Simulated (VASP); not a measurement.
# Settings for MgS: band structure

MgS, Fm-3m (no. 225), 2 atoms in the cell. R2SCANh; PAW potentials S, Mg (PBE set). VASP 6.6.1.

Wanted: band energies at the path's corners within 0.02 eV; smallest gap over path and mesh within 0.01 eV.

What the run is for: bands; Route: KPOINTS_OPT.

Caution: the series after EDIFF ran at its loose choice, so their scatter is partly unfinished convergence.

Band energies at the path's corners: the two highest filled and two next bands alone, counted from the valence top.

POSCAR:
```
MgS
1.0
    0.0000000000      2.6016500000      2.6016500000
    2.6016500000      0.0000000000      2.6016500000
    2.6016500000      2.6016500000      0.0000000000
S Mg
1 1
Direct
    0.5000000000      0.5000000000      0.5000000000
    0.0000000000      0.0000000000      0.0000000000
```

The series start from Plane-wave cutoff (eV): 300; k-point mesh: 4 × 4 × 4; Electronic threshold (eV): 1e-6; Precision mode (PREC): Accurate; Bands in all (NBANDS): 16; FFT grid for exact exchange (PRECFOCK): Fast; Reduction of the exchange mesh (NKRED): 1. Each series keeps the choices made before it, and each single choice may use up half of a tolerance. Times cover all steps of a run.

## Plane-wave cutoff (eV)

| Plane-wave cutoff (eV) | Band energies at the path's corners, largest deviation (eV) | Smallest gap over path and mesh (eV) |
|---|---|---|
| 210 | crashed | crashed |
| 260 | 0.024 | 4.022 |
| 300 | 0.012 | 4.017 |
| 340 | 0.002 | 4.013 |
| 420 | 0.001 | 4.013 |
| 520 (reference) | 0.000 | 4.013 |

Chosen: 340, the loosest value from which every tighter one stays within half of the tolerance.

VASP's message at the runs that stop: internal error in CHECK_GEN_LAYOUT: G-vectors changed at ik:12 old: 252 new: 249 If you are not a developer, you should not encounter this problem. Please submit a bug report.

## k-point mesh

| k-point mesh | Band energies at the path's corners, largest deviation (eV) | Smallest gap over path and mesh (eV) | Time (s) |
|---|---|---|---|
| 2 × 2 × 2 | 0.179 | 3.838 | 23 |
| 4 × 4 × 4 | 0.013 | 4.013 | 98 |
| 6 × 6 × 6 (reference) | 0.000 | 4.017 | 330 |

Chosen: 6 × 6 × 6; the next looser run is off by more than half of the tolerance, so convergence isn't shown beyond this value.

## Electronic threshold (eV)

| Electronic threshold (eV) | Band energies at the path's corners, largest deviation (eV) | Smallest gap over path and mesh (eV) |
|---|---|---|
| 0.001 | 0.007 | 4.024 |
| 0.0001 | 0.002 | 4.019 |
| 1e-5 | 0.001 | 4.017 |
| 1e-6 | 0.000 | 4.017 |
| 1e-7 (reference) | 0.000 | 4.017 |

Chosen: 0.0001.

## Precision mode (PREC)

| Precision mode (PREC) | Band energies at the path's corners, largest deviation (eV) | Smallest gap over path and mesh (eV) |
|---|---|---|
| SingleN | 0.003 | 4.022 |
| Normal | 0.000 | 4.019 |
| Accurate (reference) | 0.000 | 4.019 |

Chosen: SingleN.

## All choices together

| Input | Band energies at the path's corners, largest deviation (eV) | Smallest gap over path and mesh (eV) |
|---|---|---|
| the program's defaults (naive) | 0.016 | 4.019 |
| chosen settings | 0.006 | 4.022 |
| reference settings throughout | 0.000 | 4.016 |

The chosen settings stay within the tolerance of the reference run, but the reference itself isn't shown to be converged in: k-point mesh, Bands in all (NBANDS).

## The input

INCAR.step1:
```
SYSTEM = MgS
ALGO = Normal
EDIFF = 1E-4
EFERMI = MIDGAP
ENCUT = 340
GGA = PE
GGA_COMPAT = .False.
ISMEAR = 0
LASPH = .True.
LCHARG = .False.
LREAL = .False.
LWAVE = .True.
NBANDS = 16
NELM = 120
PREC = SingleN
SIGMA = 0.03
```

INCAR.step2, as INCAR.step1 but for:
```
- GGA = PE
- LWAVE = .True.
+ AEXX = 0.1
+ HFRCUT = -1
+ ISTART = 1
+ LHFCALC = .True.
+ LMIXTAU = .True.
+ LWAVE = .False.
+ METAGGA = R2SCAN
+ PRECFOCK = Fast
```

KPOINTS:
```
Automatic mesh
0
Gamma
  6 6 6
  0 0 0
```

KPOINTS_OPT:
```
path GXWKGLUWLK,UX
4
line-mode
reciprocal
 0.0000000000  0.0000000000  0.0000000000  G
 0.5000000000  0.0000000000  0.5000000000  X

 0.5000000000  0.0000000000  0.5000000000  X
 0.5000000000  0.2500000000  0.7500000000  W

 0.5000000000  0.2500000000  0.7500000000  W
 0.3750000000  0.3750000000  0.7500000000  K

 0.3750000000  0.3750000000  0.7500000000  K
 0.0000000000  0.0000000000  0.0000000000  G

 0.0000000000  0.0000000000  0.0000000000  G
 0.5000000000  0.5000000000  0.5000000000  L

 0.5000000000  0.5000000000  0.5000000000  L
 0.6250000000  0.2500000000  0.6250000000  U

 0.6250000000  0.2500000000  0.6250000000  U
 0.5000000000  0.2500000000  0.7500000000  W

 0.5000000000  0.2500000000  0.7500000000  W
 0.5000000000  0.5000000000  0.5000000000  L

 0.5000000000  0.5000000000  0.5000000000  L
 0.3750000000  0.3750000000  0.7500000000  K

 0.6250000000  0.2500000000  0.6250000000  U
 0.5000000000  0.0000000000  0.5000000000  X
```

Commands (each step's output is kept before the next begins):
```
cat potpaw_PBE.64/S/POTCAR potpaw_PBE.64/Mg/POTCAR > POTCAR
cp INCAR.step1 INCAR
mpirun -np 1 vasp_std > vasp.out
cp INCAR.step2 INCAR
mpirun -np 1 vasp_std > vasp.out
```

The naive input happens to agree within the tolerance here, in 111 s.

Limits: 4 points a segment give these numbers, but are too few to draw the bands.

The chosen input took VASP 6.6.1 214 s on 1 core (Intel Xeon 6975P-C (Granite Rapids)), a shared host.

## An input that fails: fixed density with a functional that needs orbitals (with PRECFOCK = Fast)

VASP's message: Calculations where the Fock exchange is evaluated cannot be run with ICHARG>10. This includes hybrid-functional calculations, Hartree-Fock calculations, etc. Mind: To restart such a calculation, you need to provide the WAVECAR ….

Changes against the starting input:
```
(step 1)
- LWAVE = True
- LCHARG = False
- NELM = 120
- GGA = PE
+ METAGGA = R2SCAN
+ LHFCALC = True
+ AEXX = 0.1
+ LWAVE = False
+ LCHARG = True
+ NELM = 70
+ LMIXTAU = True
+ PRECFOCK = Fast
+ HFRCUT = -1
+ ISTART = 1
(step 2)
- NELM = 120
+ NELM = 70
+ ICHARG = 11
```
